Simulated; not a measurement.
**Band table of ZrS (rocksalt type)**

```
CELL_PARAMETERS angstrom
0.00000 2.61438 2.61438
2.61438 0.00000 2.61438
2.61438 2.61438 0.00000
ATOMIC_POSITIONS crystal
Zr 0.00000 0.00000 0.00000
S 0.50000 0.50000 0.50000
```

The cell comes from a relaxation on PAW files under the same functional, begun from a prototype that needn't be the stable phase.

Level of theory: DFT with PBE, scalar-relativistic, in the program; a Γ-centred 15×15×15 k mesh, Fermi–Dirac smearing of 0.08 eV, no spin polarisation. LAPW: all electrons, basis error target 1 meV/atom.

Path points, in fractions of the reciprocal vectors: Γ (0.000, 0.000, 0.000), X (0.500, 0.000, 0.500), U (0.625, 0.250, 0.625), K (0.375, 0.375, 0.750), L (0.500, 0.500, 0.500), W (0.500, 0.250, 0.750). The distance column jumps between branches of the path. Levels in eV from the Fermi level; bands 17 to 24, counted from the lowest band of the run. The gap is zero, the pressure 0.03 GPa.

```
# k(1/Å) point b17 b18 b19 b20 b21 b22 b23 b24
0.000 Γ -15.91 -3.54 -3.54 -3.54 -1.36 -1.36 -1.36 -0.68
0.172 - -15.82 -4.29 -3.72 -3.72 -1.51 -1.00 -1.00 -0.63
0.343 - -15.60 -5.46 -4.04 -4.04 -1.89 -0.48 -0.18 -0.18
0.515 - -15.32 -6.35 -4.30 -4.30 -2.36 -0.26 0.81 0.81
0.687 - -15.11 -6.77 -4.44 -4.44 -2.81 0.00 1.70 1.70
0.858 - -15.03 -6.73 -4.49 -4.49 -3.16 0.26 2.23 2.23
1.030 - -15.04 -6.44 -4.49 -4.49 -3.39 0.45 2.39 2.39
1.202 X -15.06 -6.28 -4.49 -4.49 -3.47 0.52 2.40 2.40
1.262 - -15.05 -6.28 -4.59 -4.51 -3.37 0.57 2.39 2.40
1.323 - -15.03 -6.27 -4.82 -4.59 -3.15 0.72 2.35 2.37
1.384 - -14.99 -6.26 -5.11 -4.71 -2.87 0.96 2.29 2.34
1.444 - -14.95 -6.24 -5.43 -4.85 -2.56 1.28 2.20 2.28
1.505 - -14.89 -6.22 -5.74 -5.01 -2.22 1.66 2.09 2.21
1.566 - -14.83 -6.19 -6.05 -5.17 -1.86 1.96 2.09 2.12
1.627 U -14.77 -6.34 -6.15 -5.32 -1.47 1.80 2.01 2.48
2.362 K -14.77 -6.34 -6.15 -5.32 -1.47 1.80 2.01 2.48
2.544 - -14.62 -7.02 -5.98 -5.69 -0.16 1.24 1.55 2.03
2.727 - -14.62 -7.29 -5.85 -5.71 0.59 0.95 1.14 1.58
2.909 - -14.82 -7.04 -5.75 -5.32 -0.04 0.31 0.87 1.72
3.091 - -15.17 -6.32 -5.37 -4.82 -0.59 -0.29 0.29 0.86
3.273 - -15.54 -5.30 -4.75 -4.26 -1.01 -0.80 -0.41 0.12
3.455 - -15.81 -4.17 -3.99 -3.76 -1.27 -1.20 -1.03 -0.41
3.637 Γ -15.91 -3.54 -3.54 -3.54 -1.36 -1.36 -1.36 -0.68
3.786 - -15.84 -3.95 -3.81 -3.81 -1.24 -1.24 -1.20 -0.33
3.934 - -15.65 -4.81 -4.35 -4.35 -0.95 -0.95 -0.94 0.52
4.083 - -15.37 -5.76 -4.91 -4.91 -0.64 -0.51 -0.51 1.60
4.232 - -15.02 -6.66 -5.37 -5.37 -0.26 0.05 0.05 2.78
4.380 - -14.68 -7.39 -5.72 -5.72 0.28 0.68 0.68 3.84
4.529 - -14.43 -7.89 -5.94 -5.94 0.99 1.25 1.25 2.88
4.678 L -14.33 -8.06 -6.01 -6.01 1.50 1.50 1.82 1.93
4.799 - -14.35 -8.00 -6.01 -5.99 1.14 1.47 1.75 2.38
4.920 - -14.41 -7.81 -5.99 -5.92 0.73 1.22 1.75 3.01
5.042 - -14.49 -7.52 -5.98 -5.83 0.42 0.82 1.87 3.35
5.163 - -14.59 -7.16 -5.96 -5.75 0.21 0.44 2.03 3.12
5.285 - -14.67 -6.77 -5.95 -5.73 0.10 0.17 2.17 2.61
5.406 - -14.73 -6.39 -5.94 -5.81 0.05 0.06 2.00 2.39
5.527 W -14.75 -6.15 -5.94 -5.94 0.04 0.04 1.82 2.40
5.613 - -14.76 -6.09 -6.05 -5.80 -0.58 0.64 1.76 2.42
5.699 - -14.81 -6.14 -5.89 -5.62 -1.21 1.19 1.60 2.41
5.785 - -14.87 -6.19 -5.60 -5.41 -1.81 1.40 1.65 2.41
5.871 - -14.94 -6.24 -5.24 -5.16 -2.37 1.14 2.00 2.41
5.956 - -15.00 -6.26 -4.89 -4.87 -2.87 0.86 2.23 2.40
6.042 - -15.04 -6.28 -4.62 -4.59 -3.28 0.62 2.36 2.40
6.128 X -15.06 -6.28 -4.49 -4.49 -3.47 0.52 2.40 2.40
```

Cost: the run behind this (2 atoms in its input) needed 15 s of wall time on one thread of Intel Xeon 6975P-C (Granite Rapids), with a peak memory of 0.47 GiB. Launch command: `dft run input.yaml --threads 1 --pin off --max-ram 2048MiB --backend cpu --events-out ev --progress --plain --runs-dir out`. The host was shared with other jobs. The program was a development build.
